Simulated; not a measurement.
The calculation used DFT PBE, scalar-relativistic, plane waves, PAW. Settings: cutoff 420 eV, Γ-centred meshes spaced at most about 0.3 Å⁻¹, and about 0.25 Å⁻¹ or finer for metals (2π included), Gaussian smearing. No spin polarisation.

Each guess is relaxed in cell and atoms at zero pressure, on a coarse mesh first where it starts far from rest and then on a converged one. The steps can't lower the symmetry of the start, but it can rise. Energies are static (0 K, no zero-point motion).

Two unrelaxed guesses for SiAs5:

A.

Space group P-62m (No. 189). a = 5.832 Å, b = 5.832 Å, c = 5.269 Å, α = 90.00°, β = 90.00°, γ = 120.00°
```csv
atom,site,symmetry,x,y,z
Si,1b,-62m,0.0000,0.0000,0.5000
As,3f,m2m,0.6605,0.0000,0.0000
As,2d,-6..,0.3333,0.6667,0.5000
```

B.

Space group P-6m2 (No. 187). a = 5.861 Å, b = 5.861 Å, c = 5.073 Å, α = 90.00°, β = 90.00°, γ = 120.00°
```tsv
atom	site	symmetry	x	y	z
Si	1b	-6m2	0.0000	0.0000	0.5000
As	1d	-6m2	0.3333	0.6667	0.5000
As	3j	mm2	0.1185	0.8815	0.0000
As	1f	-6m2	0.6667	0.3333	0.5000
```

Task: Which guess leads to the lower structure, and by how much?

Result: A ends lower, by 141 meV/atom. A: P-62m at 25.9 Å³/atom → P-62m at 19.4 Å³/atom; B: P-6m2 at 25.2 Å³/atom → P-6m2 at 20.6 Å³/atom. Counting As atoms around Si (those within 1.25 times the shortest such distance or 1.15 times the sum of covalent radii; the shortest distance is added where it is long for a bond), the end of A and the end of B both have Si 12 from 3.0 Å. The end of A and the end of B both hold As–As units of three or more atoms. End of A. Conventional cell: a = 5.134 Å, c = 5.096 Å. Si is surrounded by 12 As at 2.95–2.96 Å; As on a site of symmetry m2m is surrounded by 2 As at 2.57 Å, 2 Si at 2.95 Å and 8 As at 3.14–3.18 Å; around As on a site of symmetry -6 lie 3 Si at 2.96 Å and 9 As at 2.96–3.14 Å. End of B. Conventional cell: a = 5.245 Å, c = 5.200 Å. Si is surrounded by 12 As at 2.98–3.03 Å; As on a site of symmetry -6m2 is surrounded by 3 Si at 3.03 Å and 9 As at 3.03–3.04 Å; As on a site of symmetry mm2 has 2 As at 2.53 Å, 2 As at 2.72 Å, 2 Si at 2.98 Å and 2 As at 3.04 Å; 1 more site not described.

Ends held by symmetry can be saddle points. Even the lowest of the cells shown lies +0.50 eV/atom against the elements. In P-62m, P-6m2 an odd number of electrons in the primitive cell allows no gap without spin; a larger cell or a magnetic state could open one. Some candidate types were left out of the draw beforehand, so a known form may be missing.
